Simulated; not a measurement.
CSnClCl, SiSnClCl, GeSnClCl: one prototype (chair-type functionalised monolayer), with C, Si, Ge on the same site. Each was relaxed with r2SCAN, and the gaps are read on those cells (d direct, i indirect). Simulated, non-magnetic, generated structures, which need not be known phases.

```csv
compound,a (Å),"gap, PBE (eV)","gap, r2SCAN (eV)","gap, HSE06 (eV)"
CSnClCl,3.661,1.02 d (Γ),1.26 d (Γ),2.01 d (Γ)
SiSnClCl,4.346,0.71 d (Γ),0.96 d (Γ),1.40 d (Γ)
GeSnClCl,4.463,0,0.12 d (Γ),0.51 d (Γ)
```

From CSnClCl to SiSnClCl, a changes by +0.685 Å and the HSE06 gap by -0.61 eV. From SiSnClCl to GeSnClCl, a changes by +0.117 Å and the HSE06 gap by -0.89 eV.

Spin-orbit coupling is left out, which matters wherever the heavy atoms make up the band edges.

The meshes of the hybrids are coarse, so their gaps aren't converged to the digits shown.

For some runs the program warns that the potential is rough where the density is thin, which bears on empty states near the vacuum.

Run times: 15 timed runs behind this (inputs of 4 atoms) took 7.7 s to 4.4 min of wall time each (median 24 s), on 4 threads of Arm Neoverse N1 or Arm Neoverse V2. The hosts were shared with other jobs. The program was a development build.
